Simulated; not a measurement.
An ordered 4-atom cell of ZnSnN2 on the zincblende lattice (R3m) was relaxed with 4 functionals in a plane-wave code, cell and atoms free, the symmetry of the start kept (meshes: PBE 8×8×8, r2SCAN 8×8×8, PBEsol 8×8×8, LDA 8×8×8). Values at 0 K without nuclear motion; spin polarisation is off, and the phase may be a hypothetical one.

The LDA result:
```cif
data_structure
_symmetry_space_group_name_H-M 'R3m:H'
_symmetry_Int_Tables_number 160
_cell_length_a 3.3500
_cell_length_b 3.3500
_cell_length_c 16.1810
_cell_angle_alpha 90.000
_cell_angle_beta 90.000
_cell_angle_gamma 120.000
_cell_volume 157.26
loop_
_atom_site_label
_atom_site_type_symbol
_atom_site_symmetry_multiplicity
_atom_site_Wyckoff_symbol
_atom_site_fract_x
_atom_site_fract_y
_atom_site_fract_z
_atom_site_occupancy
Zn1 Zn 3 a 0.66667 0.33333 0.32804 1
Sn1 Sn 3 a 0.33333 0.66667 0.17149 1
N1 N 3 a 0.33333 0.66667 0.29533 1
N2 N 3 a 0.00000 0.00000 0.12180 1
```

It is trigonal, R3m (No. 160); a = 3.350 Å, c = 16.181 Å in the conventional setting, 13.10 Å³ an atom. Around Zn lie 4 N at 2.01–2.06 Å; around Sn lie 4 N at 2.00–2.09 Å; around N lie 1 Sn at 2.00 Å and 3 Zn at 2.01 Å; around N lie 1 Zn at 2.06 Å and 3 Sn at 2.09 Å.

Question: Order the functionals by the relaxed volume, smallest first.
A. LDA
B. PBE
C. PBEsol
D. r2SCAN

Answer: A (13.10 Å³/atom), C (13.50 Å³/atom), D (13.59 Å³/atom), B (14.04 Å³/atom).

Question: How does the cell change with PBEsol?

Answer: a = 3.381 Å, c = 16.362 Å; the volume differs by +3.0 % from LDA's. Zn is surrounded by 4 N at 2.02–2.09 Å; Sn is surrounded by 4 N at 2.02–2.11 Å; N is surrounded by 1 Sn at 2.02 Å and 3 Zn at 2.02 Å (further sites aren't listed).

Question: How does the cell change with r2SCAN?

Answer: a = 3.388 Å, c = 16.408 Å; the volume differs by +3.7 % from LDA's. Zn is surrounded by 4 N at 2.03–2.11 Å; Sn is surrounded by 4 N at 2.01–2.11 Å; N is surrounded by 1 Sn at 2.01 Å and 3 Zn at 2.03 Å (further sites aren't listed).

Question: Held at the r2SCAN cell, what mean stress do LDA and PBE find, and does its sign point to their own minimum?

Answer: Yes. LDA -4.95 GPa, and its relaxed volume is -3.6 % from r2SCAN's; PBE +4.70 GPa, and its relaxed volume is +3.3 % from r2SCAN's. Compression counts positive, so a positive stress asks for a larger cell.

Wall time of the runs with 4 atoms in the input: LDA single point, 10 s; PBE band structure, 13 s; LDA relaxation, 59 s; PBEsol relaxation, 60 s; PBE relaxation, 96 s; r2SCAN relaxation, 2.1 min. They ran on 2 threads (processor not recorded). Launch command: `dft run input.yaml --threads 2 --pin off --max-ram 2211MiB --backend cpu --events-out ev --progress --plain --runs-dir out`. This isn't a like-for-like benchmark. The program was a development build.
